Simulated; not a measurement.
A crystal relaxed with r2SCAN in a plane-wave code has space group Cm (No. 8) and a = 12.102 Å, b = 3.715 Å, c = 6.704 Å, β = 123.3°.

```tsv
atom	site	x	y	z
Xx	2a	0.9914	0.0000	0.6378
Y	2a	0.2873	0.0000	0.6323
N	2a	0.7944	0.0000	0.4508
N	2a	0.0463	0.0000	0.4232
Y	2a	0.0318	0.5000	0.2201
Y	2a	0.7570	0.0000	0.0784
N	2a	0.3160	0.0000	0.9869
N	2a	0.0258	0.5000	0.8205
```

With r2SCAN the valence top lies at L₂ and the conduction bottom at Γ, 2.21 eV higher; the smallest vertical gap, at Γ, is 2.25 eV. The HSE06 gap is indirect, 2.82 eV (L₂ to Γ), below the direct gap of 2.83 eV at Γ. Least and direct gap differ so little that the kind isn't settled. With PBE the valence top lies at L₂ and the conduction bottom at Γ, 1.81 eV higher; the smallest vertical gap, at Γ, is 1.84 eV. Meshes: r2SCAN 8×8×6, HSE06 4×4×4, PBE 8×8×6. r2SCAN's ε∞ is a tensor with principal values 5.5, 6.0, 6.0.

Task: Which element is Xx?
A. Tl
B. Ga
C. Al
D. B

Result: C. Xx is Al: Y3AlN4 as one 8-atom ordering (Cm) on the wurtzite lattice (no longer in that coordination). Al is surrounded by 4 N at 1.89–2.14 Å; Y is surrounded by 5 N at 2.21–2.44 Å; N is surrounded by 1 Al at 1.99 Å and 4 Y at 2.25–2.66 Å; N is surrounded by 1 Al at 1.89 Å and 3 Y at 2.25–2.44 Å; Y is surrounded by 5 N at 2.19–2.66 Å; Y is surrounded by 4 N at 2.19–2.35 Å; N is surrounded by 4 Y at 2.19–2.21 Å; N is surrounded by 2 Al at 2.14 Å and 3 Y at 2.35–2.64 Å.

Spin-unpolarised throughout. Whether this structure exists isn't addressed.

The meshes of the hybrids are coarse, so their gaps aren't converged to the digits shown.

For a response run the program warns that the ground state's bands aren't all converged, so ε∞ carries an extra error.

Time and hardware: 7 timed runs behind this (inputs of 8 atoms) needed 21 to 74 s of wall time each (median 53 s), on 2 threads of AMD EPYC 7R13 (Zen 3), plus one NVIDIA H100 GPU for 3 of the runs. Among them: PBE band structure, 21 s on 2 threads; HSE06 single point, 44 s on one NVIDIA H100 GPU, with 2 threads; r2SCAN single point, 46 s on 2 threads; PBE relaxation, 73 s on 2 threads; r2SCAN relaxation, 74 s on 2 threads. Each time covers all that its run computed. The hosts were shared, and the program was a development build.
